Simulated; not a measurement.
A free-standing 2H monolayer of CrTe₂ was relaxed with 5 functionals in a plane-wave code, cell and atoms free, the symmetry of the start kept (meshes: PBE 12×12×1, r2SCAN 12×12×1, PBEsol 12×12×1, LDA 12×12×1, HSE06 6×6×1). Simulation only: spin-unpolarised, and no claim that this is the phase found in nature.

The PBE result:
```yaml
crystal:
  lattice:
    - [3.48157, 0.00000, 0.00000]
    - [-1.74079, 3.01513, 0.00000]
    - [0.00000, 0.00000, 31.04539]
  atoms:
    - { symbol: Cr, position: [0.33333, 0.66667, 0.28990] }
    - { symbol: Te, position: [0.66667, 0.33333, 0.34490] }
    - { symbol: Te, position: [0.66667, 0.33333, 0.23490] }
```
The sheet repeats along a and b alone.

The sheet's in-plane cell has a = 3.482 Å, b = 3.482 Å (γ = 120.0°), and its outermost atoms lie 3.42 Å apart along the normal. Cr is surrounded by 6 Te at 2.64 Å; Te is surrounded by 3 Cr at 2.64 Å.

(1) What lattice does r2SCAN give?

(2) What lattice does PBEsol give?

(3) Held at the r2SCAN cell, what mean stress do LDA and PBE find, and does its sign point to their own minimum?

Answers

(1) a = 3.486 Å; the area differs by +0.3 % from PBE's. Around Cr lie 6 Te at 2.63 Å; around Te lie 3 Cr at 2.63 Å.

(2) a = 3.414 Å; the area differs by -3.8 % from PBE's. Around Cr lie 6 Te at 2.60 Å; around Te lie 3 Cr at 2.60 Å.

(3) Not in every case. LDA -3.70 N/m, and its relaxed area is -5.7 % from r2SCAN's; PBE +0.28 N/m, and its relaxed area is -0.3 % from r2SCAN's. Compression counts positive, so a positive stress asks for a larger cell. For PBE the signs differ: the stress is read with the atoms held, and they move too when that functional relaxes the cell.

Time and hardware: 7 timed runs behind this (inputs of 3 atoms) took 6.6 s to 4.8 min of wall time each (median 35 s), on 2 threads of AMD EPYC 7R13 (Zen 3), plus one NVIDIA H100 GPU for 5 of the runs. For example: LDA single point, 6.6 s on 2 threads; r2SCAN relaxation, 27 s on one NVIDIA H100 GPU, with 2 threads; PBEsol relaxation, 58 s on one NVIDIA H100 GPU, with 2 threads; HSE06 relaxation, 4.8 min on one NVIDIA H100 GPU, with 2 threads. Each time covers all that its run computed. The hosts were shared, and the program was a development build.
